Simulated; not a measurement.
# Cr in Ru(0001), 2x2: scattering by a point defect, part 2 of 3

Aim: the resistance that Cr in Ru(0001), 2x2 adds to the host.

unnamed code; plane-wave DFT, PBE, PAW files, collinear spin; ballistic transport by layer matching (Landauer), zero bias; PAW set soft_1 (the session's first sound run).

So far. Step 2 (Transmission at ideal sites): Open channels over k1 and k2. At 0.0000 eV from the Fermi level, spin down.

## 2. Transmission at ideal sites (continued)

ELF in the ca plane at fractional y = 0.333, with atoms of Ru and Cr within 0.2 Å of it. It is the smooth field of the valence electrons, not physical close to the nuclei.

Ten even steps from '0' (0.19) to '9' (0.90), each cell a mean:
```
11111013310111111023201100011123201111110133
11111013210111111023201111111023101111110133
13321111111123311111111134311111111133211111
45551110111255541110111355521110111455511100
55452111111254541111111354531111111454521111
45541110011155531110111255521110111455411100
13311101111123211111111123211111111123111111
11111013310111111023201111111023101111110133
11111013210111111023211100011123101111110133
13321111111123311111111001001111111133211111
45551110111255541110120157510210111455511100
55452111111254541111220279710211111454521111
45541110011155531110110057400110111455411100
13311101111123211111111001001111111123111111
```
Columns run along c (16.0 Å, from fractional 0.27 to 0.73 of the cell), rows up along a (5.4 Å). Atoms in or near the plane, at fractional coordinates: Ru at (0.28, 0.17), Ru at (0.28, 0.67), Ru at (0.41, 0.17), Ru at (0.41, 0.67), Cr at (0.53, 0.17), Ru at (0.53, 0.67), Ru at (0.66, 0.17), Ru at (0.66, 0.67).

Electrostatic potential energy in the ca plane at fractional y = 0.333, with atoms of Ru and Cr within 0.2 Å of it. With pseudopotentials it is smooth inside the atoms' cores, unlike the true potential.

Values in eV, 8 rows by 16 columns, each cell a mean:
```
 20  22   3  10  21  21  11   2  22  21  18  -3  21  20  21  -3
-14   7  15  18  -3  -5  18  15   8 -14  19  13  16 -18  16  13
-57 -19  23  22 -39 -41  22  23 -17 -58  16  23   3 -65   3  23
-18   4  17  19  -7  -8  19  17   6 -18  19  16  15 -23  15  15
 20  22   3  10  21  21  11   2  22  21  18  -3  21  20  21  -3
-14   7  15  18  -3  -5  18  15  13   2  20  13  16 -18  16  13
-57 -19  23  22 -39 -41  22  23   3  -6  19  23   3 -65   3  23
-18   4  17  19  -7  -8  19  17  12   0  20  16  15 -23  15  15
```
Columns run along c (16.0 Å, from fractional 0.27 to 0.73 of the cell; values clipped at the 3rd and 97th percentile), rows up along a (5.4 Å). Atoms in or near the plane, at fractional coordinates: Ru at (0.28, 0.17), Ru at (0.28, 0.67), Ru at (0.41, 0.17), Ru at (0.41, 0.67), Cr at (0.53, 0.17), Ru at (0.53, 0.67), Ru at (0.66, 0.17), Ru at (0.66, 0.67).

Valence density in the ca plane at fractional y = 0.333, with atoms of Ru and Cr within 0.2 Å of it. It is the smooth field of the valence electrons, not physical close to the nuclei.

Values in e/Å³, 8 rows by 16 columns, each cell a mean:
```
 0  0  1  1  0  0  1  1  0  0  0  1  0  0  0  1
 3  1  1  1  2  2  0  1  1  3  0  1  1  3  1  1
 8  3  0  0  6  6  0  0  3  8  1  0  1  9  1  0
 3  1  1  0  2  2  0  1  1  3  0  1  1  3  1  1
 0  0  1  1  0  0  1  1  0  0  0  1  0  0  0  1
 3  1  1  1  2  2  0  1  1  2  0  1  1  3  1  1
 8  3  0  0  6  6  0  0  3 11  0  0  1  9  1  0
 3  1  1  0  2  2  0  1  1  3  0  1  1  3  1  1
```
Columns run along c (16.0 Å, from fractional 0.27 to 0.73 of the cell), rows up along a (5.4 Å). Atoms in or near the plane, at fractional coordinates: Ru at (0.28, 0.17), Ru at (0.28, 0.67), Ru at (0.41, 0.17), Ru at (0.41, 0.67), Cr at (0.53, 0.17), Ru at (0.53, 0.67), Ru at (0.66, 0.17), Ru at (0.66, 0.67).

Nearest the Fermi level spin up passes 4.98 of 5.93 channels of the lower lead and spin down 4.98 of 5.93.

## 3. Resistance at ideal sites

This step: plane-wave DFT, PBE, PAW files, collinear spin; ballistic transport by layer matching (Landauer), zero bias; area resistance of the defect plane and resistivity an atomic per cent; PAW set soft_1.

This step gave:

```yaml
area_resistance: 0.1021 fΩ m²
t_over_the_leads_mean_channel_count: 0.8442
spin_asymmetry_gamma: 7.50e-5 (R down - R up) / (R down + R up)
resistivity_per_at_scaled_from_this_dense_plane_with_the_factor_3_over_4_for_isotropic_scattering: 1.430 µΩ cm
```

Averaged over the energies near the Fermi level, 84.4 % of the channels pass, which makes 0.102 fΩ m².

By hand, with means over the energies near the Fermi level: RA per spin = A (h/e²)(1/T − ½[1/N₁ + 1/N₂]); spin up: 25.36×10⁻²⁰ m² × 25 813 Ω × (1/4.995 − ½[1/5.917 + 1/5.917]) = 0.204 fΩ m²; spin down: 25.36×10⁻²⁰ m² × 25 813 Ω × (1/4.995 − ½[1/5.917 + 1/5.917]) = 0.204 fΩ m². The spins conduct in parallel, so 1/RA = 1/0.204 + 1/0.204 and RA = 0.102 fΩ m²; γ = (0.204 − 0.204)/(0.204 + 0.204) = 0.

## 4. Relaxing the neighbours

The neighbours of the defect are let go while the lead's layers stay on their sites, since a lead must repeat to 0.01 Å.

This step: plane-wave DFT, PBE, PAW files, collinear spin; relaxation with the lead's layers held; PAW set soft_1.

Input file input.yaml:

```yaml
crystal:
  lattice:
    - [5.4116, 0.0, 0.0]
    - [-2.7058, 4.6865830751, 0.0]
    - [0.0, 0.0, 34.2552]
  atoms:
    - { symbol: Ru, position: [0.1666666667, 0.3333333333, 0.03125] }
    - { symbol: Ru, position: [0.1666666667, 0.8333333333, 0.03125] }
    - { symbol: Ru, position: [0.6666666667, 0.3333333333, 0.03125] }
    - { symbol: Ru, position: [0.6666666667, 0.8333333333, 0.03125] }
    - { symbol: Ru, position: [0.3333333333, 0.1666666667, 0.09375] }
    - { symbol: Ru, position: [0.3333333333, 0.6666666667, 0.09375] }
    - { symbol: Ru, position: [0.8333333333, 0.1666666667, 0.09375] }
    - { symbol: Ru, position: [0.8333333333, 0.6666666667, 0.09375] }
    - { symbol: Ru, position: [0.1666666667, 0.3333333333, 0.15625] }
    - { symbol: Ru, position: [0.1666666667, 0.8333333333, 0.15625] }
    - { symbol: Ru, position: [0.6666666667, 0.3333333333, 0.15625] }
    - { symbol: Ru, position: [0.6666666667, 0.8333333333, 0.15625] }
    - { symbol: Ru, position: [0.3333333333, 0.1666666667, 0.21875] }
    - { symbol: Ru, position: [0.3333333333, 0.6666666667, 0.21875] }
    - { symbol: Ru, position: [0.8333333333, 0.1666666667, 0.21875] }
    - { symbol: Ru, position: [0.8333333333, 0.6666666667, 0.21875] }
    - { symbol: Ru, position: [0.1666666667, 0.3333333333, 0.28125] }
    - { symbol: Ru, position: [0.1666666667, 0.8333333333, 0.28125] }
    - { symbol: Ru, position: [0.6666666667, 0.3333333333, 0.28125] }
    - { symbol: Ru, position: [0.6666666667, 0.8333333333, 0.28125] }
    - { symbol: Ru, position: [0.3333333333, 0.1666666667, 0.34375] }
    - { symbol: Ru, position: [0.3333333333, 0.6666666667, 0.34375] }
    - { symbol: Ru, position: [0.8333333333, 0.1666666667, 0.34375] }
    - { symbol: Ru, position: [0.8333333333, 0.6666666667, 0.34375] }
    - { symbol: Ru, position: [0.1666666667, 0.3333333333, 0.40625] }
    - { symbol: Ru, position: [0.1666666667, 0.8333333333, 0.40625] }
    - { symbol: Ru, position: [0.6666666667, 0.3333333333, 0.40625] }
    - { symbol: Ru, position: [0.6666666667, 0.8333333333, 0.40625] }
    - { symbol: Ru, position: [0.3333333333, 0.1666666667, 0.46875] }
    - { symbol: Ru, position: [0.3333333333, 0.6666666667, 0.46875] }
    - { symbol: Ru, position: [0.8333333333, 0.1666666667, 0.46875] }
    - { symbol: Ru, position: [0.8333333333, 0.6666666667, 0.46875] }
    - { symbol: Cr, position: [0.1666666667, 0.3333333333, 0.53125], spin: 2.5 }
    - { symbol: Ru, position: [0.1666666667, 0.8333333333, 0.53125] }
    - { symbol: Ru, position: [0.6666666667, 0.3333333333, 0.53125] }
    - { symbol: Ru, position: [0.6666666667, 0.8333333333, 0.53125] }
    - { symbol: Ru, position: [0.3333333333, 0.1666666667, 0.59375] }
    - { symbol: Ru, position: [0.3333333333, 0.6666666667, 0.59375] }
    - { symbol: Ru, position: [0.8333333333, 0.1666666667, 0.59375] }
    - { symbol: Ru, position: [0.8333333333, 0.6666666667, 0.59375] }
    - { symbol: Ru, position: [0.1666666667, 0.3333333333, 0.65625] }
    - { symbol: Ru, position: [0.1666666667, 0.8333333333, 0.65625] }
    - { symbol: Ru, position: [0.6666666667, 0.3333333333, 0.65625] }
    - { symbol: Ru, position: [0.6666666667, 0.8333333333, 0.65625] }
    - { symbol: Ru, position: [0.3333333333, 0.1666666667, 0.71875] }
    - { symbol: Ru, position: [0.3333333333, 0.6666666667, 0.71875] }
    - { symbol: Ru, position: [0.8333333333, 0.1666666667, 0.71875] }
    - { symbol: Ru, position: [0.8333333333, 0.6666666667, 0.71875] }
    - { symbol: Ru, position: [0.1666666667, 0.3333333333, 0.78125] }
    - { symbol: Ru, position: [0.1666666667, 0.8333333333, 0.78125] }
    - { symbol: Ru, position: [0.6666666667, 0.3333333333, 0.78125] }
    - { symbol: Ru, position: [0.6666666667, 0.8333333333, 0.78125] }
    - { symbol: Ru, position: [0.3333333333, 0.1666666667, 0.84375] }
    - { symbol: Ru, position: [0.3333333333, 0.6666666667, 0.84375] }
    - { symbol: Ru, position: [0.8333333333, 0.1666666667, 0.84375] }
    - { symbol: Ru, position: [0.8333333333, 0.6666666667, 0.84375] }
    - { symbol: Ru, position: [0.1666666667, 0.3333333333, 0.90625] }
    - { symbol: Ru, position: [0.1666666667, 0.8333333333, 0.90625] }
    - { symbol: Ru, position: [0.6666666667, 0.3333333333, 0.90625] }
    - { symbol: Ru, position: [0.6666666667, 0.8333333333, 0.90625] }
    - { symbol: Ru, position: [0.3333333333, 0.1666666667, 0.96875] }
    - { symbol: Ru, position: [0.3333333333, 0.6666666667, 0.96875] }
    - { symbol: Ru, position: [0.8333333333, 0.1666666667, 0.96875] }
    - { symbol: Ru, position: [0.8333333333, 0.6666666667, 0.96875] }
magnetization:
  spin_polarized: true
kpoints:
  mp_grid: { grid: [5, 5, 1] }
hamiltonian:
  xc: pbe
  pseudopotentials: { kind: paw, paw: { folder: soft_1 } }
scf:
  occupations: { method: fermi_dirac, width: 0.1 }
relax:
  f_tol: 0.03
  max_steps: 40
  constraints:
    - { sites: [0, 1, 2, 3, 4, 5, 6, 7, 8, 9, 10, 11, 12, 13, 14, 15, 16, 17, 18, 19, 44, 45, 46, 47, 48, 49, 50, 51, 52, 53, 54, 55, 56, 57, 58, 59, 60, 61, 62, 63] }
```

Started as:

```bash
$ dft run input.yaml --threads 8 --pin off --max-ram 15360MiB --backend cpu --events-out ev --progress --plain --runs-dir out
```

Numbers of over 12 decimals in the logs are rounded to 6 here.

What it wrote:

```text
Warning: crystal.symmetry: narrowed to the stabiliser of the relax constraints — unitary ops 12 → 6; lowered at sites 20, 21, 22, 23, 44, 45, 46, 47 (the operations that carried what is held of a site onto what its image site leaves free; the constrained walk keeps no symmetry that its constraints do not admit)
[...]
Crystal: 64 atoms, lattice volume = 868.777 Å³
Basis set: ecut = 420 eV, 16909 PW (Γ), exchange–correlation on 80×80×480 points (8 copies of the dense FFT grid, shifted against one another)
Bands: 615, of which v1, the nominal top of the filled ones, is band 511 counted from 1 (510 counted from 0)
Symmetry: 6 space group operations
k-points: 5 of 25 (time reversal used)
[...]
Starting moments: Σ|m| = 2.5 μB on 1 of 64 sites
[...]
SCF iter   1: F=—  HF=-373780.647144 eV  |F-HF|=—  |Δ(HF+E_count)|=         —  Δρ=6.29e-2 (↑6.29e-2 ↓6.29e-2)  dr2=1.78e2  dr2_m=7.37e-2  M=1.427 μB ∫|m|=2.753 μB  β_m=0.30  ethr=3.10e-3  ⟨swp⟩=5.0  Hψ=19942  notcnv=0  defer=1
[...]
SCF iter  23: F=-373738.393307 eV  HF=-373738.393315 eV  |F-HF|=7.10e-6  |Δ(HF+E_count)|=   3.32e-7  Δρ=9.13e-6 (↑8.50e-6 ↓9.13e-6)  dr2=7.24e-6  dr2_m=5.36e-9  M=0.000 μB ∫|m|=0.002 μB  ethr=6.89e-10  ⟨swp⟩=1.0  Hψ=14472  notcnv=0
[...]
SCF 1 converged in 23 iterations: F = -373738.393307 eV  dr2 = 7.24e-6
[...]
relax step   1: F+E_penalty+E_count = -373738.39330747 eV  Δ(F+E_penalty+E_count) = +0.000e0 eV  max|allowed force component| = 2.501e-1 eV/Å  Δτ_max = 0.0000 Å  (23 SCF iters, dr2 threshold 2.25e-5 eV, accepted)
[...]
Starting moments: Σ|m| = 2.5 μB on 1 of 64 sites; this step starts from the density that it was given
[...]
iter 1 solved again at ethr=1.51e-5 eV; its pass at ethr=3.10e-3 eV (dr2=1.55e-1 eV) is discarded
[...]
SCF iter  15: F=-373738.421648 eV  HF=-373738.421649 eV  |F-HF|=1.19e-6  |Δ(HF+E_count)|=   1.06e-7  Δρ=3.57e-6 (↑3.57e-6 ↓3.29e-6)  dr2=1.22e-6  dr2_m=1.75e-10  M=0.000 μB ∫|m|=0.000 μB  ethr=4.98e-11  ⟨swp⟩=1.0  Hψ=12574  notcnv=0
the starting moments were not kept: the SCF closed with an absolute magnetisation of 3.3e-4 μB, where they sum to 2.5 μB in size (1 site). That is at most 0.1 of that sum. Measured as dr2_m measures the in/out step, that magnetisation stands 2.6e-8 eV from none, at or under the dr2_threshold of 3.9e-6 eV: it is no larger than a step whose dr2_m would equal this threshold.
SCF 2 converged in 15 iterations: F = -373738.421648 eV  dr2 = 1.22e-6
relax step   2: F+E_penalty+E_count = -373738.42164773 eV  Δ(F+E_penalty+E_count) = -2.834e-2 eV  max|allowed force component| = 8.246e-2 eV/Å  Δτ_max = 0.0337 Å  (15 SCF iters, dr2 threshold 3.91e-6 eV, accepted)
SCF iter   1: F=—  HF=-373738.422974 eV  |F-HF|=—  |Δ(HF+E_count)|=         —  Δρ=3.95e-4 (↑3.95e-4 ↓3.86e-4)  dr2=3.31e-2  dr2_m=1.36e-4  M=0.000 μB ∫|m|=0.001 μB  β_m=0.65  ethr=1.63e-5  ⟨swp⟩=2.2  Hψ=10740  notcnv=0  defer=114
[...]
SCF iter  16: F=-373738.424419 eV  HF=-373738.424419 eV  |F-HF|=5.38e-8  |Δ(HF+E_count)|=   6.64e-9  Δρ=9.12e-7 (↑9.12e-7 ↓8.45e-7)  dr2=5.56e-8  dr2_m=9.97e-12  M=0.000 μB ∫|m|=0.000 μB  ethr=1.00e-12  ⟨swp⟩=1.0  Hψ=17092  notcnv=0
[...]
SCF 3 converged in 16 iterations: F = -373738.424419 eV  dr2 = 5.56e-8
relax step   3: F+E_penalty+E_count = -373738.42441928 eV  Δ(F+E_penalty+E_count) = -2.772e-3 eV  max|allowed force component| = 9.218e-3 eV/Å  Δτ_max = 0.0102 Å  (16 SCF iters, accepted)
SCF converged after 16 iterations
Magnetization: 0.0000 μB (511.0000 up, 511.0000 down)
Absolute magnetization: 0.0001 μB (∫|ρ↑−ρ↓|, with the PAW one-centre terms)
[...]
Per-site moments (μB) at R_I (Å): [(1.4581692476591274e-7, 1.093251), (-1.0506209746176713e-7, 1.093251), (-1.0506209822176096e-7, 1.093251), (-1.0506209747498512e-7, 1.093251), (-8.452338873091037e-8, 1.093251), (-8.452338841445518e-8, 1.093251), (-8.452338872075806e-8, 1.093251), (1.3690236387450835e-7, 1.093251), (2.1845379082143557e-7, 1.093251), (-1.4568003085723807e-8, 1.093251), (-1.4568003788440525e-8, 1.0932 [...]
Free energy (F): -373738.424419 eV
[...]
Internal energy: -373736.379811 eV  (E = F + TS)
E sigma→0 (E₀):  -373737.402115 eV
Entropy (-TS):   -2.044609 eV (-31.947 meV/atom)
Fermi energy:    23.239256 eV
[...]
--- Forces (eV/Å), atoms counted from 1 ---
  atom   1  Ru     0.00000000     0.00000000     0.00016098
  atom   2  Ru    -0.00247069    -0.00142645    -0.00063078
  atom   3  Ru    -0.00000000     0.00285290    -0.00063078
  atom   4  Ru     0.00247069    -0.00142645    -0.00063078
  atom   5  Ru     0.00086989    -0.00050223     0.00349504
  atom   6  Ru     0.00000000     0.00100446     0.00349504
  atom   7  Ru    -0.00086989    -0.00050223     0.00349504
  atom   8  Ru     0.00000000    -0.00000000     0.00427753
  atom   9  Ru     0.00000000     0.00000000     0.00716444
  atom  10  Ru    -0.00380906    -0.00219916    -0.00847895
  atom  11  Ru    -0.00000000     0.00439833    -0.00847895
  atom  12  Ru     0.00380906    -0.00219916    -0.00847895
  atom  13  Ru    -0.00105722     0.00061039    -0.00227957
  atom  14  Ru     0.00000000    -0.00122078    -0.00227957
  atom  15  Ru     0.00105722     0.00061039    -0.00227957
  atom  16  Ru    -0.00000000    -0.00000000     0.00921280
  atom  17  Ru     0.00000000     0.00000000     0.07748994
  atom  18  Ru    -0.01250478    -0.00721964     0.03846913
  atom  19  Ru     0.00000000     0.01443927     0.03846913
  atom  20  Ru     0.01250478    -0.00721964     0.03846913
  atom  21  Ru    -0.00462447     0.00266994     0.00561946
  atom  22  Ru     0.00000000    -0.00533988     0.00561946
  atom  23  Ru     0.00462447     0.00266994     0.00561946
  atom  24  Ru     0.00000000    -0.00000000     0.00637963
  atom  25  Ru    -0.00000000     0.00000000    -0.00275200
  atom  26  Ru     0.00560455     0.00323579     0.00843666
  atom  27  Ru     0.00000000    -0.00647158     0.00843666
  atom  28  Ru    -0.00560455     0.00323579     0.00843666
  atom  29  Ru     0.00132935    -0.00076750     0.00069479
  atom  30  Ru     0.00000000     0.00153500     0.00069479
  atom  31  Ru    -0.00132935    -0.00076750     0.00069479
  atom  32  Ru     0.00000000    -0.00000000     0.00466910
  atom  33  Cr     0.00000000     0.00000000     0.00143732
  atom  34  Ru     0.00643445     0.00371493    -0.00105676
  atom  35  Ru     0.00000000    -0.00742986    -0.00105676
  atom  36  Ru    -0.00643445     0.00371493    -0.00105676
  atom  37  Ru     0.00156185    -0.00090174    -0.00012982
  atom  38  Ru    -0.00000000     0.00180347    -0.00012982
  atom  39  Ru    -0.00156185    -0.00090174    -0.00012982
  atom  40  Ru    -0.00000000    -0.00000000    -0.00180196
[...]
atom  53  Ru    -0.00040516     0.00023392     0.00669518
  atom  54  Ru     0.00000000    -0.00046784     0.00669518
  atom  55  Ru     0.00040516     0.00023392     0.00669518
  atom  56  Ru    -0.00000000    -0.00000000    -0.00053794
  atom  57  Ru     0.00000000     0.00000000    -0.00304233
  atom  58  Ru    -0.00395592    -0.00228395     0.00917988
  atom  59  Ru     0.00000000     0.00456790     0.00917988
  atom  60  Ru     0.00395592    -0.00228395     0.00917988
  atom  61  Ru     0.00095100    -0.00054906    -0.00430423
  atom  62  Ru     0.00000000     0.00109812    -0.00430423
  atom  63  Ru    -0.00095100    -0.00054906    -0.00430423
  atom  64  Ru     0.00000000    -0.00000000    -0.00262757
  max |Σ_I F_I| component: 1.74e-5 eV/Å
--- Relaxed structure (3 steps of the walk, 3 accepted, 0 SCFs on fresh bases) ---
  F+E_penalty+E_count = -373738.42441928 eV   max|allowed force component| = 9.218e-3 eV/Å
  atoms:
    - { symbol: Ru, position: [0.166667, 0.333333, 0.03125] }
    - { symbol: Ru, position: [0.166667, 0.833333, 0.03125] }
    - { symbol: Ru, position: [0.666667, 0.333333, 0.03125] }
    - { symbol: Ru, position: [0.666667, 0.833333, 0.03125] }
    - { symbol: Ru, position: [0.333333, 0.166667, 0.093750] }
    - { symbol: Ru, position: [0.333333, 0.666667, 0.093750] }
    - { symbol: Ru, position: [0.833333, 0.166667, 0.093750] }
    - { symbol: Ru, position: [0.833333, 0.666667, 0.093750] }
    - { symbol: Ru, position: [0.166667, 0.333333, 0.15625] }
    - { symbol: Ru, position: [0.166667, 0.833333, 0.15625] }
    - { symbol: Ru, position: [0.666667, 0.333333, 0.15625] }
    - { symbol: Ru, position: [0.666667, 0.833333, 0.15625] }
    - { symbol: Ru, position: [0.333333, 0.166667, 0.218750] }
    - { symbol: Ru, position: [0.333333, 0.666667, 0.218750] }
    - { symbol: Ru, position: [0.833333, 0.166667, 0.218750] }
    - { symbol: Ru, position: [0.833333, 0.666667, 0.218750] }
    - { symbol: Ru, position: [0.166667, 0.333333, 0.28125] }
    - { symbol: Ru, position: [0.166667, 0.833333, 0.28125] }
    - { symbol: Ru, position: [0.666667, 0.333333, 0.28125] }
    - { symbol: Ru, position: [0.666667, 0.833333, 0.28125] }
    - { symbol: Ru, position: [0.333142, 0.166858, 0.343833] }
    - { symbol: Ru, position: [0.333142, 0.666284, 0.343833] }
    - { symbol: Ru, position: [0.833716, 0.166858, 0.343833] }
    - { symbol: Ru, position: [0.833333, 0.666667, 0.343943] }
    - { symbol: Ru, position: [0.166667, 0.333333, 0.406706] }
    - { symbol: Ru, position: [0.166373, 0.833186, 0.406319] }
    - { symbol: Ru, position: [0.666814, 0.333627, 0.406319] }
    - { symbol: Ru, position: [0.666814, 0.833186, 0.406319] }
    - { symbol: Ru, position: [0.331933, 0.168067, 0.469457] }
    - { symbol: Ru, position: [0.331933, 0.663866, 0.469457] }
    - { symbol: Ru, position: [0.836134, 0.168067, 0.469457] }
    - { symbol: Ru, position: [0.833333, 0.666667, 0.468876] }
    - { symbol: Cr, position: [0.166667, 0.333333, 0.531293] }
    - { symbol: Ru, position: [0.164093, 0.832047, 0.531289] }
    - { symbol: Ru, position: [0.667953, 0.335907, 0.531289] }
    - { symbol: Ru, position: [0.667953, 0.832047, 0.531289] }
    - { symbol: Ru, position: [0.331939, 0.168061, 0.593118] }
    - { symbol: Ru, position: [0.331939, 0.663877, 0.593118] }
    - { symbol: Ru, position: [0.836123, 0.168061, 0.593118] }
    - { symbol: Ru, position: [0.833333, 0.666667, 0.593695] }
    - { symbol: Ru, position: [0.166667, 0.333333, 0.655872] }
[...]
- { symbol: Ru, position: [0.333333, 0.166667, 0.84375] }
    - { symbol: Ru, position: [0.333333, 0.666667, 0.84375] }
    - { symbol: Ru, position: [0.833333, 0.166667, 0.84375] }
    - { symbol: Ru, position: [0.833333, 0.666667, 0.84375] }
    - { symbol: Ru, position: [0.166667, 0.333333, 0.906250] }
    - { symbol: Ru, position: [0.166667, 0.833333, 0.906250] }
    - { symbol: Ru, position: [0.666667, 0.333333, 0.906250] }
    - { symbol: Ru, position: [0.666667, 0.833333, 0.906250] }
    - { symbol: Ru, position: [0.333333, 0.166667, 0.96875] }
    - { symbol: Ru, position: [0.333333, 0.666667, 0.96875] }
    - { symbol: Ru, position: [0.833333, 0.166667, 0.96875] }
    - { symbol: Ru, position: [0.833333, 0.666667, 0.96875] }
```

Wall time 10 min (8 threads of Intel Xeon Platinum 8375C at 2.90GHz (Ice Lake), shared host); peak memory 8.4 GiB; 75 min of CPU time.

The steps of the relaxation:

| step | energy less that of the first step (eV) | largest force component (eV/Å) |
| --- | --- | --- |
| 1 | 0.0000 | 0.2501 |
| 2 | -0.0283 | 0.0825 |
| 3 | -0.0311 | 0.0092 |

The atoms that moved most (Å):

| atom | dx | dy | dz | length |
| --- | --- | --- | --- | --- |
| Ru31 | 0.011 | 0.007 | 0.024 | 0.028 |
| Ru29 | -0.011 | 0.007 | 0.024 | 0.028 |
| Ru30 | 0.000 | -0.013 | 0.024 | 0.028 |
| Ru39 | 0.011 | 0.007 | -0.022 | 0.025 |
| Ru37 | -0.011 | 0.007 | -0.022 | 0.025 |
| Ru38 | 0.000 | -0.013 | -0.022 | 0.025 |
| Ru25 | 0.000 | 0.000 | 0.016 | 0.016 |
| Ru41 | 0.000 | 0.000 | -0.013 | 0.013 |

This step gave:

```yaml
free_energy: -373738.4244 eV
energy_at_zero_smearing: -373737.4021 eV
```

The largest force component on a free atom ends at 0.0092 eV/Å, under the tolerance of 0.03, after 3 steps.

(Part 2 of 3 ends here.)

[Logs are printed without paths, hosts, clocks, repeated set-up lines and the standing remarks that a program may print on its own settings, such as how far it seeks lower states.]

[Hosts, paths, dates, database ids (printed as entryN), source tags and the programs' standing remarks are cut or masked in the printed files.]
